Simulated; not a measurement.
Input

```yaml
crystal:
  lattice:
    - [2.7302253436, 0.0, 0.0]
    - [-1.3651126718, 2.3644445056, 0.0]
    - [0.0, 0.0, 4.3046376656]
  atoms:
    - { symbol: Os, position: [0.3333333333, 0.6666666667, 0.25] }
    - { symbol: Os, position: [0.6666666667, 0.3333333333, 0.75] }
hamiltonian:
  xc: pbesol
  pseudopotentials:
    kind: paw
    paw:
      Os: "pseudopotentials/Os.paw"
basis:
  ecutwfc: 420
  fft_grid_basis: typed
kpoints:
  mp_grid: { grid: [22, 22, 12], shift: [0, 0, 0] }
magnetization:
  spin_polarized: false
scf:
  occupations: { method: fermi_dirac, width: 0.1 }
output:
  stress: true
```

Terminal output

```
Warning: the record states the generating functional pbe (its physics header spells it `PBE`), which answers neither for hamiltonian.xc's functional nor for the pbesol family's — results may be inconsistent (PPs are generated against a specific XC)
Engine: dft, aarch64-unknown-linux-gnu
Pseudopotentials: kind: paw
Pseudopotential: Os, paw, valence charge 16, recommended cutoff 420 eV (normal) 
Functional definition: PBEsol
  exchange = pbesol_x
  correlation = pbesol_c
Crystal: 2 atoms, lattice volume = 27.788 Å³
Basis set: ecut = 420 eV, 537 PW (Γ)
Bands: 20, of which v1, the nominal top of the filled ones, is band 16 counted from 1 (15 counted from 0)
Symmetry: 24 space group operations
Space group: P63/mmc (ITA 194), of the structure as read, at distance tolerance 3.0e-5 Å
k-points: 364 of 5808
Non-local potential: Os, projectors of the file, l = 0: 3, l = 1: 2, l = 2: 2, l = 3: 1
PAW form: soft (Blöchl's): semilocal exchange-correlation on the pseudo side does not see the compensation charge
PAW frozen core: Os, regenerated for the run's functional, and the local potential with it (the file was generated under x = pbe(κ = 0.804, μ = 0.2195149727645171), c = pbe(β = 0.06672455060314922))
PAW one-centre angular grid: Os, 590 points (default); XC on 64 Gauss nodes
Initial density: superposition of atomic densities (neutral atoms: chi_scale 0, normalization atom), corrected by the library's trained network
Initial wavefunctions: pseudopotential atomic-orbital guess
Functional: x = pbesol(κ = 0.804, μ = 0.12345679012345678), c = pbesol(β = 0.046)
SCF iter   1: F=—  HF=-22502.141912 eV  |F-HF|=—  |Δ(HF+E_count)|=         —  Δρ=1.08e-2  dr2=1.52e-2  ethr=1.77e-3  ⟨swp⟩=4.6  Hψ=28295  notcnv=0
SCF iter   2: F=—  HF=-22502.141275 eV  |F-HF|=—  |Δ(HF+E_count)|=   6.36e-4  Δρ=6.12e-3  dr2=4.69e-3  ethr=4.74e-5  ⟨swp⟩=1.1  Hψ=10413  notcnv=0
SCF iter   3: F=—  HF=-22502.141022 eV  |F-HF|=—  |Δ(HF+E_count)|=   2.53e-4  Δρ=3.06e-4  dr2=1.64e-5  ethr=1.46e-5  ⟨swp⟩=2.0  Hψ=10066  notcnv=0
SCF iter   4: F=—  HF=-22502.141023 eV  |F-HF|=—  |Δ(HF+E_count)|=   8.92e-7  Δρ=4.99e-5  dr2=5.67e-7  ethr=5.13e-8  ⟨swp⟩=2.0  Hψ=10288  notcnv=0
iter 5 did not close the SCF: its close was put off for the readings that it lacked (scf_convergence_deferred on its scf_iter line)
SCF iter   5: F=-22502.141023 eV  HF=-22502.141023 eV  |F-HF|=4.13e-9  |Δ(HF+E_count)|=   1.62e-7  Δρ=6.56e-6  dr2=8.26e-9  ethr=1.77e-9  ⟨swp⟩=2.0  Hψ=10258  notcnv=0
SCF iter   6: F=-22502.141023 eV  HF=-22502.141023 eV  |F-HF|=9.82e-11  |Δ(HF+E_count)|=   1.75e-9  Δρ=1.10e-6  dr2=1.95e-10  ethr=2.58e-11  ⟨swp⟩=2.0  Hψ=21636  notcnv=0
SCF 1 converged in 6 iterations: F = -22502.141023 eV  dr2 = 1.95e-10
SCF converged after 6 iterations
Free energy (F): -22502.141023 eV
Harris-Foulkes:  -22502.141023 eV  (|F-HF|=9.82e-11)
Internal energy: -22502.103512 eV  (E = F + TS)
E sigma→0 (E₀):  -22502.122268 eV
Entropy (-TS):   -0.037511 eV (-18.755 meV/atom)
Fermi energy:    26.064034 eV
--- Per-component energies (eV) ---
  E_band       = -129.184851
  E_kinetic    = 1124.867130
  E_local      = -1558.583909  (includes V_loc(G=0)·N_el)
  E_nonlocal   = 2.743562
  E_hartree    = 647.092619
  E_xc         = -530.936044
  E_vxc        = -568.151710  (∫ρ·V_xc dr)
  E_paw        = -17759.956975  (= ΣΔE_a)
  E_vpaw       = -424.244804  (= ΣTr[D̂ρ^β])
  E_aug_tail   = -0.000162  (compensation charges beyond the density's cutoff)
  E_ewald      = -4427.825599
  E_core_change = 0.495866  (= ΣΔE_core)
  E_smearing   = -0.037511  (= −TS)
  E_closure    = 0.000000  (closes the sum)
  Σ components = -22502.141023   (vs F -22502.141023, Δ=0.00e0)
--- Stress (GPa, compression-positive) ---
       -0.254322       0.000000       0.000000
        0.000000      -0.254322       0.000000
        0.000000       0.000000       0.663004
  P = ⅓ Tr σ = 0.0515 GPa (0.515 kbar)
```

A run of the PBEsol equation of state behind this (2 atoms in its input) took 3.7 s (wall time) on 4 threads (processor not recorded). The program was a development build.
